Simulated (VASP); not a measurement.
A run of VASP 6.6.1:

Contents of INCAR:

```
SYSTEM = CdO
PREC = Accurate
ENCUT = 520
EDIFF = 1E-7
ISMEAR = 0
SIGMA = 0.1
LREAL = .False.
LASPH = .True.
NELM = 80
ALGO = Normal
ISIF = 3
LWAVE = .False.
LCHARG = .False.
GGA = PE
IBRION = 2
NSW = 80
EDIFFG = -0.002
PSTRESS = 750.0
```

File KPOINTS:

```
Automatic mesh
0
Gamma
  4 4 4
  0 0 0
```

POSCAR

```
CdO                                     
1.0
    2.6736082356     -0.0000000000     -0.0000000000
    0.0000000000      2.6736082356      0.0000000000
   -0.0000000000      0.0000000000      2.6736082356
  Cd              O             
     1     1
Direct
     0.0000000000000000    0.0000000000000000    0.0000000000000000
     0.5000000000000000    0.5000000000000000    0.5000000000000000
```

Potentials or basis: VASP PAW PBE potentials, release 64 (Cd, O).

Command:

```bash
$ cat potpaw_PBE.64/Cd/POTCAR potpaw_PBE.64/O/POTCAR > POTCAR
$ mpirun -np 1 vasp_std > vasp.out
```

Hardware: 1 thread of AMD EPYC 7R13 Processor (Zen 3), with other jobs on the host.

Question: Estimate the wall time of this run.

Answer: It took 6.1 s on 1 thread of AMD EPYC 7R13 Processor (Zen 3), with other jobs on the host, peak memory 0.1 GiB. Counts: scf iterations 27, k points 10, ion steps 3.
